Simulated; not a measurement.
Cu Kα1 powder pattern (kinematic, no thermal factors).
2θ (°) (relative intensity): 13.88 (2), 19.50 (1), 23.72 (2), 24.30 (1), 27.96 (100), 39.59 (36), 40.33 (38), 46.67 (3), 47.32 (2), 48.53 (6), 49.79 (20), 57.79 (12), 62.55 (2), 63.35 (1), 64.88 (15), 65.92 (16), 71.32 (5), 72.82 (11), 73.32 (6), 77.09 (1), 77.83 (1), 85.26 (3), 87.17 (4), 89.87 (2)

The pattern is computed from a structure relaxed with DFT PBE, scalar-relativistic, plane waves, PAW. No spin polarisation. Its elements are Ge, Sn, Te.

Give the structure.

Sn3GeTe4.
Space group R3m:H (No. 160). a = 8.938 Å, b = 8.938 Å, c = 11.246 Å, α = 90.00°, β = 90.00°, γ = 120.00°
```tsv
atom	site	symmetry	x	y	z
Sn	9b	.m	0.6663	0.8331	0.8379
Ge	3a	3m	0.3333	0.6667	0.1487
Te	9b	.m	0.0119	0.5059	0.0230
Te	3a	3m	0.3333	0.6667	0.6861
```

A pattern alone doesn't exclude other cells with like lines; this is the one computed.

It was reached by relaxing an invented guess, and it needn't be the stable form of this composition.

Wall times with 8 atoms in the input, where recorded: PBE cell relaxation, 4.2 min; PBE single point, 11 min. They ran on one thread of Intel Xeon at 2.5 GHz (Skylake/Cascade Lake). Each time covers all that its run computed. The hosts were shared with other jobs. The program was a development build.
